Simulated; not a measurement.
The calculation used an electronic-structure code, DFT PBE, scalar-relativistic, plane waves, PAW. All cells share a 420 eV cutoff and Γ-centred k meshes spaced at most about 0.3 Å⁻¹ (about 0.25 or finer for metals, 2π included). No spin polarisation in the final relaxations.

Temperature and zero-point effects are left out. All come from trial cells, and lower structures may exist.

**Question.** Order these relaxed structures of SnSbS by energy, lowest first, with the energy over the lowest of them.
A.

```xyz
3
Lattice="3.7853 0.0000 0.0000 0.0000 3.7853 0.0000 0.0000 0.0000 6.2300" Properties=species:S:1:pos:R:3 pbc="T T T"
Sn    1.8926    1.8926    3.1150
Sb    1.8926    1.8926    0.0000
S     0.0000    0.0000    0.0000
```

B.

```xyz
3
Lattice="3.6434 0.0000 0.0000 -1.8217 3.1553 0.0000 0.0000 0.0000 6.9027" Properties=species:S:1:pos:R:3 pbc="T T T"
Sn    0.0000    2.1035    0.2802
Sb    0.0000    0.0000    4.7963
S     1.8217    1.0518    1.8262
```

C.

```xyz
6
Lattice="5.2131 0.0000 0.0000 -2.6066 4.5147 0.0000 0.0000 0.0000 6.1044" Properties=species:S:1:pos:R:3 pbc="T T T"
Sn    0.0000    3.0098    4.5783
Sn    2.6066    1.5049    1.5261
Sb    0.0000    3.0098    1.5261
Sb    2.6066    1.5049    4.5783
S     0.0000    0.0000    0.0000
S     0.0000    0.0000    3.0522
```

D.

```xyz
3
Lattice="3.8959 0.0000 0.0000 0.0000 3.8959 0.0000 0.0000 0.0000 5.6554" Properties=species:S:1:pos:R:3 pbc="T T T"
Sn    1.9480    1.9480    2.8277
Sb    0.0000    0.0000    0.0000
S     1.9480    1.9480    0.0000
```

**Answer.** B (0 meV/atom), A (222 meV/atom), D (244 meV/atom), C (309 meV/atom). Forms: B P3m1; A P4/mmm; D P4/mmm; C P6_3/mmc.

Weakly bound directions are ill-defined at this level, which has no dispersion term (P3m1), and this can change margins and order among such cells. Spin–orbit coupling, which can matter for Sb, is left out. In P3m1, P4/mmm at 29.8 Å³/atom, P4/mmm at 28.6 Å³/atom an odd number of electrons in the primitive cell allows no gap without spin; a larger cell or a magnetic state could open one. A magnetic state wasn't ruled out in cells without spin, among them P4/mmm at 28.6 Å³/atom. Cells relaxed within their symmetry can be saddle points. Some structure types and database cells were kept out of the candidates from the start, so a known form may be missing.

Cost: 4 of the runs behind this (PBE cell relaxation; inputs of 3 to 6 atoms) took 2.6 to 12 min of wall time each, on one thread of AMD EPYC (Zen 3). Launch command: `dft run input.yaml --threads 1 --pin off --max-ram 2560MiB --backend cpu --events-out ev --progress --plain --runs-dir out`. The hosts were shared, and the program was a development build.
